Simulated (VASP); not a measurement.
# Be6HC in VASP: a series of runs, part 2 of 2

VASP 6.6.1. The steps go on from the part before.

## (3) Single point, PBEsol

The input, INCAR:

```
SYSTEM = Be6HC
ALGO = Normal
EDIFF = 1E-6
ENCUT = 520
GGA = PS
ISIF = 2
ISMEAR = -1
LASPH = .True.
LCHARG = .True.
LELF = .True.
LREAL = Auto
LVHAR = .True.
LWAVE = .False.
NBANDS = 31
NELM = 80
PREC = Accurate
SIGMA = 0.05
```

The input, KPOINTS:

```
k-points
0
Gamma
  3 3 1
  0 0 0
```

The input, POSCAR:

```
Be6HC
1.0
    4.5800000000      0.0000000000      0.0000000000
    2.2900000000      3.9663960000      0.0000000000
    0.0000000000      0.0000000000     18.5884300000
Be C H
12 2 2
Direct
    0.0000000000      0.0000000000      0.0537969048
    0.5000000000      0.0000000000      0.0537969048
   -0.0000002521      0.5000005042      0.0537969048
    0.4999997479      0.5000005042      0.0537969048
   -0.1978749706      0.3665796355      0.1436592547
    0.2896595550      0.3844800166      0.1415988333
   -0.1811736979      0.8480242517      0.1424649634
    0.3021944499      0.8621176504      0.1448051288
   -0.0118389887     -0.0093787912      0.2290779802
    0.4033646454      0.0780305345      0.2443455418
   -0.0562926856      0.5318430132      0.2417471513
    0.4294791554      0.5066312088      0.2417686701
    0.3195317098      0.3418972790      0.3115647744
    0.1290507487      0.6862653149      0.3121888185
    0.2596548111      0.3428301158      0.3754647380
    0.0934073729      0.8999101451      0.3479261024
```

Potentials or basis: VASP PAW PBE potentials, release 64 (Be, C, H).

Command:

```
> cat potpaw_PBE.64/Be/POTCAR potpaw_PBE.64/C/POTCAR potpaw_PBE.64/H/POTCAR > POTCAR
> mpirun -np 1 vasp_std > vasp.out
```

OUTCAR:

```text
SYSTEM = Be6HC
   EDIFF = 1E-6
   ENCUT = 520
   GGA = PS
   ISIF = 2
   ISMEAR = -1
   LASPH = .True.
   LREAL = Auto
   NELM = 80
   PREC = Accurate

 ion  position               nearest neighbor table
   1  0.000  0.000  0.054-   8 2.07   7 2.11   5 2.22   4 2.29   3 2.29   2 2.29   2 2.29   4 2.29
                             3 2.29
   2  0.500  0.000  0.054-   7 2.08   8 2.16   6 2.24   4 2.29   3 2.29   1 2.29   1 2.29   3 2.29
                             4 2.29
   3  1.000  0.500  0.054-   6 2.00   5 2.13   7 2.15   2 2.29   1 2.29   4 2.29   4 2.29   1 2.29
                             2 2.29
   4  0.500  0.500  0.054-   5 2.06   6 2.09   8 2.22   2 2.29   1 2.29   3 2.29   3 2.29   2 2.29
                             1 2.29
   5  0.802  0.367  0.144-   4 2.06   3 2.13   9 2.18  11 2.19   1 2.22   7 2.24   6 2.28   8 2.28
                             8 2.30   6 2.31   7 2.34  12 2.36
   6  0.290  0.384  0.142-   3 2.00   4 2.09  12 2.13   7 2.14   8 2.22   2 2.24  10 2.27   5 2.28
                             5 2.31  11 2.32   8 2.36
   7  0.819  0.848  0.142-   9 2.03   2 2.08   1 2.11   6 2.14   3 2.15  11 2.24   5 2.24   8 2.25
                             8 2.33   5 2.34
   8  0.302  0.862  0.145-   9 2.01   1 2.07   2 2.16   6 2.22   4 2.22   7 2.25  10 2.25   5 2.28
                            12 2.30   5 2.30   7 2.33   6 2.36
   9  0.988  0.991  0.229-  14 1.96   8 2.01   7 2.03  12 2.14  10 2.15   5 2.18  11 2.22
  10  0.403  0.078  0.244-  13 1.64  12 2.03  11 2.09   9 2.15   8 2.25   6 2.27
  11  0.944  0.532  0.242-  14 1.88  13 1.98  10 2.09  12 2.17   5 2.19   9 2.22   7 2.24   6 2.32

  12  0.429  0.507  0.242-  13 1.70  14 1.78  10 2.03   6 2.13   9 2.14  11 2.17   8 2.30   5 2.36

  13  0.320  0.342  0.312-  15 1.22  14 1.37  10 1.64  12 1.70  11 1.98
  14  0.129  0.686  0.312-  16 1.13  13 1.37  12 1.78  11 1.88   9 1.96
  15  0.260  0.343  0.375-  13 1.22
  16  0.093  0.900  0.348-  14 1.13

  LATTYP: Found a hexagonal cell.
 ALAT       =     4.5799996975
 C/A-ratio  =     4.0586094384

  Lattice vectors:

 A1 = (  -2.2900000000,  -3.9663960000,   0.0000000000)
 A2 = (   4.5800000000,   0.0000000000,   0.0000000000)
 A3 = (   0.0000000000,   0.0000000000,  18.5884300000)

Analysis of symmetry for initial positions (statically):
=====================================================================
 Subroutine PRICEL returns:
 Original cell was already a primitive cell.

 Routine SETGRP: Setting up the symmetry group for a
 hexagonal supercell.

 Subroutine GETGRP returns: Found  1 space group operations
 (whereof  1 operations were pure point group operations)
 out of a pool of 24 trial point group operations.

The static configuration has the point symmetry C_1 .

Analysis of symmetry for dynamics (positions and initial velocities):
=====================================================================
 Subroutine PRICEL returns:
 Original cell was already a primitive cell.

 Routine SETGRP: Setting up the symmetry group for a
 hexagonal supercell.

 Subroutine GETGRP returns: Found  1 space group operations
 (whereof  1 operations were pure point group operations)
 out of a pool of 24 trial point group operations.

The dynamic configuration has the point symmetry C_1 .

 Subroutine INISYM returns: Found  1 space group operations
[... 84 lines left out ...]
  0.333333  0.333333  0.000000      2.000000
  0.000000  0.333333  0.000000      2.000000
 -0.333333  0.333333  0.000000      2.000000
   k-points           NKPTS =      5   k-points in BZ     NKDIM =      5   number of bands    NBANDS=     31
   number of dos      NEDOS =    301   number of ions     NIONS =     16
   total plane-waves  NPLWV = 181440
   dimension x,y,z NGX =    36 NGY =   36 NGZ =  140
   dimension x,y,z NGXF=    72 NGYF=   72 NGZF=  280
   ions per type =              12   2   2
   NGX,Y,Z   is equivalent  to a cutoff of  13.07, 13.07, 12.52 a.u.
   NGXF,Y,Z  is equivalent  to a cutoff of  26.13, 26.13, 25.04 a.u.
 SYSTEM =  Be6HC
   PREC   = accura    normal or accurate (medium, high low for compatibility)
   ISTART =      0    job   : 0-new  1-cont  2-samecut
   ICHARG =      2    charge: 1-file 2-atom 10-const
   ISPIN  =      1    spin polarized calculation?
   LNONCOLLINEAR =      F non collinear calculations
   LSORBIT =      F    spin-orbit coupling
   LASPH  =      T    aspherical Exc in radial PAW
   ENCUT  =  520.0 eV  38.22 Ry    6.18 a.u.   8.52  8.52 34.56*2*pi/ulx,y,z
   NELM   =     80;   NELMIN=  2; NELMDL= -5     # of ELM steps
   EDIFF  = 0.1E-05   stopping-criterion for ELM
   LREAL  =      T    real-space projection
   EDIFFG = 0.1E-04   stopping-criterion for IOM
   NSW    =      0    number of steps for IOM
   IBRION =     -1    ionic relax: 0-MD 1-quasi-New 2-CG
   NFREE  =      0    steps in history (QN), initial steepest desc. (CG)
   ISIF   =      2    stress and relaxation
   ISYM   =      2    0-nonsym 1-usesym 2-fastsym
   POTIM  = 0.5000    time-step for ionic-motion
   TEBEG  =    0.0;   TEEND  =   0.0 temperature during run
   PSTRESS=    0.0 pullay stress
   NELECT =      34.0000    total number of electrons
   NUPDOWN=      -1.0000    fix difference up-down
   EMIN   =  10.00;   EMAX   =-10.00  energy-range for DOS
   EFERMI =   0.00;   METHOD = LEGACY
   ISMEAR =    -1;   SIGMA  =   0.05  broadening in eV -4-tet -1-fermi 0-gaus
   EFERMI_NEDOS =   21; number of points for ismear=-14 and -15
   IALGO  =     38    algorithm
   IMIX   =      4    mixing-type and parameters
     AMIX     =   0.40;   BMIX     =  1.00
     AMIX_MAG =   1.60;   BMIX_MAG =  1.00
  volume/ion in A,a.u.               =      21.10       142.42
  Fermi-wavevector in a.u.,A,eV,Ry     =   0.761611  1.439236  7.892072  0.580051
  Thomas-Fermi vector in A             =   1.860889
   LORBIT       =      0    0 simple, 1 ext, 2 COOP (PROOUT), +10 PAW based schemes
   GGA     = PS    functional components
   LHFCALC =     F    Hartree Fock is set to
   AEXX    =    0.0000 exact exchange contribution
   IVDW    =     0    specifies the selected vdW correction
   LEPSILON=     F    determine dielectric tensor
   LRPA    =     F    only Hartree local field effects (RPA)
 non-spin polarized calculation
  energy-cutoff  :      520.00
  volume of cell :      337.68
 maximum number of plane-waves:      9171
 NGX is ok and might be reduce to    36
   NGX = 17   NGY = 17   NGZ = 69

 number of electron      34.0000001 magnetization

 Free energy of the ion-electron system (eV)
  ---------------------------------------------------
  ext. energy  EPLUGINS =         0.00000000
  ---------------------------------------------------
  free energy    TOTEN  =       -66.90527765 eV

  energy without entropy =      -66.88407894  energy(sigma->0) =      -66.89467829

 E-fermi :  -0.5338     XC(G=0):  -4.6883

 val. band max:       -0.5378182699   @ k =   0.0000   0.0000   0.0000
 cond. band min:      -0.2367700501   @ k =  -0.3333   0.3333   0.0000
 fundamental gap:      0.3010482198
 Fermi energy:        -0.5337738100

 k-point     1 :       0.0000    0.0000    0.0000
  band No.  band energies     occupation
      1     -17.3767      2.00000
      2     -10.6936      2.00000
      3     -10.3562      2.00000
      4      -9.3426      2.00000
      5      -8.0717      2.00000
      6      -6.8365      2.00000
[... 149 lines left out ...]
     28       5.3620      0.00000
     29       5.5810      0.00000
 [bands above 29 left out]

------------------------ aborting loop because EDIFF is reached ----------------------------------------

  FORCE on cell =-STRESS in cart. coord.  units (eV):
  Direction    XX          YY          ZZ          XY          YZ          ZX
  --------------------------------------------------------------------------------------
  -------------------------------------------------------------------------------------
  Total        0.2344753     -4.4748692      5.0038452      0.3794806     -2.5504963      2.1206118
  in kB        1.1125085    -21.2317928     23.7416111      1.8005115    -12.1012722     10.0616105
  external PRESSURE =       1.2074423 kB  Pullay stress =       0.0000000 kB

 VOLUME and BASIS-vectors are now :
 -----------------------------------------------------------------------------
  energy-cutoff  :      520.00
  volume of cell :      337.68
      direct lattice vectors                 reciprocal lattice vectors
     4.580000000  0.000000000  0.000000000     0.218340611 -0.126059022  0.000000000
     2.290000000  3.966396000  0.000000000     0.000000000  0.252118044  0.000000000
     0.000000000  0.000000000 18.588430000     0.000000000  0.000000000  0.053796905

 POSITION                                       TOTAL-FORCE (eV/Angst)
 -----------------------------------------------------------------------------------
      0.00000      0.00000      1.00000        -0.194392      0.265633     -0.938605
      2.29000      0.00000      1.00000        -0.252506      0.327927     -0.634201
      5.72500      1.98320      1.00000        -0.359776      0.118812     -0.930621
      3.43500      1.98320      1.00000        -0.192539      0.278387     -0.727467
      4.51320      1.45400      2.67040        -0.006086     -0.278114      0.843686
      2.20710      1.52500      2.63210         0.116051     -0.703511      1.332951
[... 8 lines left out ...]
      1.97430      1.35980      6.97930         1.015989     -1.813587     -1.907349
      2.48860      3.56940      6.46740        -0.764349     -1.140774      0.385976
 -----------------------------------------------------------------------------------
    total drift:                               -0.004234     -0.001714     -0.001677

  FREE ENERGIE OF THE ION-ELECTRON SYSTEM (eV)
  ---------------------------------------------------
  free  energy   TOTEN  =       -66.9052776496 eV

  energy  without entropy=      -66.8840789393  energy(sigma->0) =      -66.89467829
```

It took 1.8 min on 1 thread of Intel Xeon Platinum 8559C (Emerald Rapids), shared host; peak memory 0.41 GiB.

Results:

* Free energy: -66.9053 eV
* Largest force: 5.288 eV/Å
* Band gap on the k mesh: none (metal or under the smearing width)

Forces in eV/Å, atoms in the order of the input:
```
Be  -0.194  0.266 -0.939
Be  -0.253  0.328 -0.634
Be  -0.360  0.119 -0.931
Be  -0.193  0.278 -0.727
Be  -0.006 -0.278  0.844
Be   0.116 -0.704  1.333
Be  -0.624  0.191  0.367
Be   0.751 -0.347 -0.023
Be  -0.765  0.108  1.691
Be   0.574 -2.231 -1.274
Be  -0.126  0.187  0.545
Be   2.526  0.675 -0.977
C   -2.101  0.000  4.852
C    0.403  4.361 -2.605
H    1.016 -1.814 -1.907
H   -0.764 -1.141  0.386
```

Levels at points of the mesh, in eV from the Fermi level:
```csv
k point,band 15,band 16,band 17,band 18,band 19,band 20
"(0.00, 0.00, 0.00)",-2.24,-2.19,-1.82,0.00,1.12,2.02
```

Caveat: the k mesh is coarse (spacing up to 0.53 Å⁻¹), so the values aren't converged; the PAW data sets were made with another functional, which shifts forces and pressure a little.

## (4) Single point, PBEsol

The input, INCAR:

```
SYSTEM = Be6HC
ALGO = Normal ; EDIFF = 1E-6
ENCUT = 520 ; GGA = PS
ISIF = 2 ; ISMEAR = -1
LASPH = .TRUE. ; LCHARG = .TRUE.
LELF = .TRUE. ; LREAL = Auto
LVHAR = .TRUE. ; LWAVE = .FALSE.
NBANDS = 31 ; NELM = 100
PREC = Accurate ; SIGMA = 0.05
```

The input, KPOINTS:

```
k-points
0
G
  3 3 1
  0 0 0
```

The input, POSCAR:

```
Be6HC
1.0
    4.5800000000      0.0000000000      0.0000000000
    2.2900000000      3.9663960000      0.0000000000
    0.0000000000      0.0000000000     18.5884300000
Be C H
12 2 2
Direct
    0.0000000000      0.0000000000      0.0537969048
    0.5000000000      0.0000000000      0.0537969048
   -0.0000002521      0.5000005042      0.0537969048
    0.4999997479      0.5000005042      0.0537969048
   -0.0847867603      0.2339403327      0.1780731347
    0.4222552006      0.2371926555      0.1649789681
   -0.1186361783      0.7534295617      0.1828180217
    0.4308436315      0.7703214707      0.1693741752
    0.0191698151     -0.0576846084      0.2934943941
    0.5184237299     -0.0022186388      0.2779524683
    0.0647592005      0.5055471012      0.3147764497
    0.6617361326      0.4825539356      0.2821378675
    0.5269858445      0.2933645556      0.3468125065
    0.3620979698      0.6644066805      0.3454137870
    0.5551451464      0.2636398383      0.4012011773
    0.3705377066      0.7119813554      0.4058922674
```

Command:

```
> cat potpaw_PBE.64/Be/POTCAR potpaw_PBE.64/C/POTCAR potpaw_PBE.64/H/POTCAR > POTCAR
> mpirun -np 1 vasp_std > vasp.out
```

It took 1.9 min on 1 thread of Intel Xeon Platinum 8559C (Emerald Rapids), shared host; peak memory 0.41 GiB.

Results (log left out):

| Quantity | Value |
| --- | --- |
| Free energy | -66.5447 eV |
| Largest force | 4.192 eV/Å |
| Band gap on the k mesh | none (metal or under the smearing width) |

Forces on the atoms (eV/Å):
```
Be   0.032 -0.245  0.317
Be   0.009 -0.385  0.242
Be   0.065 -0.163  0.305
Be   0.037 -0.210  0.283
Be   0.190  0.406 -0.018
Be  -0.083  1.086 -0.014
Be   1.139 -0.108  0.429
Be  -1.329 -0.523  0.007
Be   0.442  2.163 -0.462
Be  -0.151 -0.019  0.939
Be   1.906 -1.301  0.171
Be   0.312 -0.557 -1.308
C   -1.432 -1.158 -3.766
C   -1.653  2.044  1.752
H    0.343 -2.091  2.729
H    0.176  1.062 -1.604
```

Levels at points of the mesh, in eV from the Fermi level:
```csv
k point,band 14,band 15,band 16,band 17,band 18,band 19,band 20,band 21
"(0.00, 0.00, 0.00)",-1.85,-1.72,-1.53,-1.36,-0.83,1.11,1.37,1.50
```

Caveat: the k mesh is coarse (spacing up to 0.53 Å⁻¹), so the values aren't converged; the PAW data sets were made with another functional, which shifts forces and pressure a little.
